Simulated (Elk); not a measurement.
Turning relativity up and down in Pb (bcc type)

```yaml
crystal:
  lattice:
    - [-1.93477, 1.93477, 1.93477]
    - [1.93477, -1.93477, 1.93477]
    - [1.93477, 1.93477, -1.93477]
  atoms:
    - { symbol: Pb, position: [0.00000, 0.00000, 0.00000] }
```

This is a prototype cell at a chosen volume, and whether it is the ground state is a separate question.

All numbers are LDA results (scalar-relativistic) from Elk 11.2.3 (with local patches), with a Γ-centred 14×14×14 k mesh, Fermi–Dirac smearing of 0.082 eV, R·Kmax = 7.5, lmax = 8, sphere radii Pb 2.60 bohr, no spin polarisation. Methods: all-electron APW+lo with Dirac cores.

Spin–orbit coupling is left out of the bands (the Dirac cores keep it), which matters for the heavy atoms. Elk's basis wasn't converged run by run.

The speed of light is multiplied by the factor in the first column at a fixed cell: 100 is the non-relativistic limit, and factors under 1 make relativity stronger than in nature. Core levels are depths below the Fermi level (valence top where gapped); d and s states are counted within 12 eV under the Fermi level.

```json
{"c/c0": "0.9", "N(EF), interpolated DOS (states/eV/atom)": "0.58", "Pb 5s (eV)": "149.4", "Pb 5p splitting (eV)": "30.30", "filled s in the sphere (e)": "1.42", "sphere electrons − Z, Pb": "-2.025"}
{"c/c0": "1", "N(EF), interpolated DOS (states/eV/atom)": "0.58", "Pb 5s (eV)": "139.6", "Pb 5p splitting (eV)": "22.59", "filled s in the sphere (e)": "1.37", "sphere electrons − Z, Pb": "-2.091"}
{"c/c0": "2", "N(EF), interpolated DOS (states/eV/atom)": "0.59", "Pb 5s (eV)": "116.0", "Pb 5p splitting (eV)": "4.50", "filled s in the sphere (e)": "1.12", "sphere electrons − Z, Pb": "?"}
{"c/c0": "5", "N(EF), interpolated DOS (states/eV/atom)": "0.59", "Pb 5s (eV)": "110.9", "Pb 5p splitting (eV)": "0.68", "filled s in the sphere (e)": "1.05", "sphere electrons − Z, Pb": "-2.349"}
{"c/c0": "100", "N(EF), interpolated DOS (states/eV/atom)": "0.59", "Pb 5s (eV)": "110.0", "Pb 5p splitting (eV)": "0.00", "filled s in the sphere (e)": "1.04", "sphere electrons − Z, Pb": "-2.358"}
```

Question: Give the missing entry: row "2", column "sphere electrons − Z, Pb".

Answer: -2.295.

Timing: 5 timed runs behind this took 18 s of wall time each, on one thread of Arm Neoverse V2. Launch command: `OMP_NUM_THREADS=1 elk`. The hosts were shared, so the times are rough.
